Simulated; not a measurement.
LaAs built on the rocksalt prototype, relaxed with r2SCAN: the symmetry is Fm-3m (No. 225, cubic); conventional cell a = 6.204 Å, 29.85 Å³ an atom. La has 6 As at 3.10 Å; As has 6 La at 3.10 Å. The cell was then strained (x, y and z are the cube axes), with the atoms relaxed again; stress is positive in compression. Spin-unpolarised throughout; all numbers are computed.

- Uniaxial +1.12 % along x, other directions held: r2SCAN's stress changes by -1.63 GPa along the strain and -0.28 GPa across it.
- Epitaxial strain of +0.61 % in the (001) plane: the free normal strain is -0.18 % and the in-plane stress changes by -1.02 GPa.
- In that film r2SCAN's threefold valence top at Γ splits as 1+2 from the top, by 0.025 eV.

**Estimate C₁₁, C₁₂ and the bulk modulus from the uniaxial step.** With compression positive, C₁₁ ≈ −Δσ∥/ε = (+1.63)/(+0.0112) = 146 GPa and C₁₂ ≈ (+0.28)/(+0.0112) = 25 GPa; B = (C₁₁ + 2C₁₂)/3 = 65 GPa. A one-sided step carries third-order terms: it reads low by some per cent.

**What do the film's normal strain and stress say about the elastic constants?** ε⊥/ε∥ = (-0.0018)/(+0.0061) = -0.30, which linear elasticity sets to −2C₁₂/C₁₁ = -0.34 from the uniaxial step. The biaxial modulus is M = −Δσ/ε∥ = 167 GPa (C₁₁ + C₁₂ − 2C₁₂²/C₁₁ = 162 GPa).

**How much elastic energy does the film store, with 29.85 Å³ an atom?** u = M ε∥² = −Δσ ε∥ = +1.02 × (+0.0061) = 0.0062 GPa, and 1 GPa Å³ is 6.2415 meV: 1.16 meV an atom.

**Extract the shear deformation potential b.** Without spin-orbit coupling the splitting is 3|b| |ε_zz − ε_xx| = 3|b| × 0.0079, so |b| = 0.025/0.0237 = 1.05 eV.

Cost: 6 timed runs behind this (inputs of 2 atoms) took 3 to 11 s of wall time each (median 4.7 s), on 2 to 4 threads of Arm Neoverse N1 (where recorded). For example: r2SCAN single point (3 runs), 3.4 to 5.8 s each on 2 to 4 threads; r2SCAN relaxation, 11 s on 2 threads. Launch command of the longest: `dft run input.yaml --threads 2 --pin off --max-ram 2211MiB --backend cpu --events-out ev --progress --plain --runs-dir out`. This isn't a like-for-like benchmark. Some hosts were shared, and the program was a development build.
